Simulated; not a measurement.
## Calculated gradients around a point defect for LiH with iodine replacing H

Defect: iodine replacing H, neutral cell, 54 atoms; a supercell of LiH (rock salt type, Fm-3m) built from a computed structure from the Materials Project (it need not be an observed phase), with the ions relaxed around the defect (PBE).

Space group Fm-3m (No. 225); a = 12.0517 Å.

```
site  Wyckoff  site symmetry       x       y       z
 Li1      32f            .3m  0.3328  0.8328  0.8328
 Li2      24e           4m.m  0.5000  0.0000  0.8014
 Li6      48h           m.m2  0.8325  0.1675  0.0000
Li27       4a           m-3m  0.0000  0.5000  0.5000
   I       4b           m-3m  0.5000  0.0000  0.0000
 H29      48i           m.m2  0.6738  0.1738  0.0000
 H32      32f            .3m  0.8340  0.1660  0.1660
 H42      24e           4m.m  0.0000  0.5000  0.3424
```

One atom of each set is listed; the run and its k-mesh use a cell of 54 atoms with edges of 8.52, 8.52, 8.52 Å.

Level of theory: DFT, r2SCAN, plane waves and PAW, scalar-relativistic, 500 eV cutoff, Γ-centred 3×3×3 k-points, Fermi–Dirac smearing 0.01 eV.

C_Q = eQV_zz/h, which is 24.18 MHz for Q = 1 b and V_zz = 10²¹ V/m²; η = (V_xx − V_yy)/V_zz.

Moments used: Q(127I) = -688.2 mb; Q(7Li) = -40.10 mb; Q(2H) = 2.858 mb.

(1) What gradients do the nuclei at and around the defect feel?

Answers

(1) The run is not spin-polarised.

| site | atoms alike | distance (Å) | to the next image (Å) | V_zz (10²¹ V/m²) | η | C_Q (MHz) |
| --- | --- | --- | --- | --- | --- | --- |
| I | 1 | 0.00 | 8.52 | 0.00 | – | 0 |
| Li2 | 6 | 2.39 | 7.04 | -0.12 | 0.00 | 0.118 |
| H29 | 12 | 2.96 | 5.56 | 0.066 | 0.65 | 0.005 |
| Li1 | 8 | 3.49 | 6.02 | 0.033 | 0.00 | -0.032 |
| H42 | 6 | 4.13 | 6.32 | 0.25 | 0.00 | 0.017 |
| Li6 | 12 | 4.49 | 4.49 | -0.058 | 0.95 | 0.056 |
| H32 | 8 | 4.92 | 4.92 | 0.007 | 0.00 | 0.000 |
| Li27 | 1 | 6.03 | 6.03 | 0.00 | – | 0 |

In the pure host every site is cubic and has no gradient, so all of these come from the defect and its images; values under about 0.05 can also be noise of the relaxation.

The impurity has 6 Li at 2.39 Å.

The defect repeats with the cell of 54 atoms, so it feels its images. Li6, H32 and Li27 lie about as near to a second image as to the first, so V_zz and η there (zeros too) aren't those beside a lone defect. The relaxation keeps the site symmetry m-3m of the start, so the impurity can't leave its site; a start off the site could end lower. Without spin–orbit coupling the gradients at and beside I can be off by some per cent, at some sites by more. With these PAW files V_zz is typically within 2 to 3 % of all-electron values, but misses above 10 % occur on Li. Where η is near 1 the sign of V_zz means little.

The run behind this (54 atoms in its input) needed 30 s on one thread of Intel Xeon 6975P-C (Granite Rapids). Command: `dft run input.yaml --threads 1 --pin off --max-ram 3072MiB --backend cpu --events-out ev --progress --plain --runs-dir out`. The machine was shared, so the time is rough. The program was a development build.
